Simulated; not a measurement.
# PdS2: a single-point run

The task is a single-point run on PdS2. The structure is shown as the input types it. The cell is built on a prototype (CdI2 type) and needn't be the phase found in nature.

Program: an electronic-structure code. Level of theory: density functional or hybrid calculation with the settings of its input, plane waves (as first typed). These are calculated values, not measurements.

### 1 The system as given

It takes space group P-3m1 (No. 164, trigonal). Conventional cell: a = 3.560 Å, b = 3.560 Å, c = 4.767 Å, α = 90.00°, β = 90.00°, γ = 120.00°. Pd (site symmetry -3m) has 6 S at 2.40 Å as nearest neighbours. S (site symmetry 3m) has 3 Pd at 2.40 Å as nearest neighbours.

Coordinates:

```cif
data_structure
_symmetry_space_group_name_H-M 'P-3m1'
_symmetry_Int_Tables_number 164
_cell_length_a 3.5598
_cell_length_b 3.5598
_cell_length_c 4.7666
_cell_angle_alpha 90.000
_cell_angle_beta 90.000
_cell_angle_gamma 120.000
_cell_volume 52.31
loop_
_atom_site_label
_atom_site_type_symbol
_atom_site_symmetry_multiplicity
_atom_site_Wyckoff_symbol
_atom_site_fract_x
_atom_site_fract_y
_atom_site_fract_z
_atom_site_occupancy
Pd1 Pd 1 a 0.00000 0.00000 0.00000 1
S1 S 2 d 0.33333 0.66667 0.25825 1
```

### 2 Running it

File input.yaml:

```yaml
crystal:
  lattice:
    - [3.5597704411, 0.0, 0.0]
    - [-1.7798852205, 3.0828516336, 0.0]
    - [0.0, 0.0, 4.7665702562]
  atoms:
    - { symbol: Pd, position: [0.0, 0.0, 0.0] }
    - { symbol: S, position: [0.3333333333, 0.6666666667, 0.2582536223] }
    - { symbol: S, position: [0.6666666667, 0.3333333333, 0.7417463777] }
kpoints:
  mp_grid: { grid: [6, 6, 4] }
hamiltonian:
  xc: r2scan
scf:
  occupations: { method: fermi_dirac, width: 0.02 }
  n_extra_bands: 4
  max_iter: 56
output:
  forces: true
  stress: true
  eigenvalues: true
basis:
  ecutwfc: 40
```

Run with:

```bash
$ dft run input.yaml --threads 4 --pin off --max-ram 3686MiB --backend cpu --events-out ev --progress --plain --runs-dir out
```

What happens when this is run?

This run ends as converged, with warnings (cutoff below recommended). It gives a pressure of -1986 GPa and a largest force of 20.0 eV/Å, which is large.

Look at the input: basis.ecutwfc is 40. With so few plane waves the basis is incomplete by a wide margin. The potentials' recommended cutoff is 500 eV.

To check: delete basis.ecutwfc (the default then holds).

Of two timed runs behind this (inputs of 3 atoms), the shorter needed 0.55 s of wall time and the longer 2.1 s, on 4 threads of Arm Neoverse N1. Of these: r2SCAN single point, 2.1 s. The hosts were shared, so the times are rough. The program was a development build.
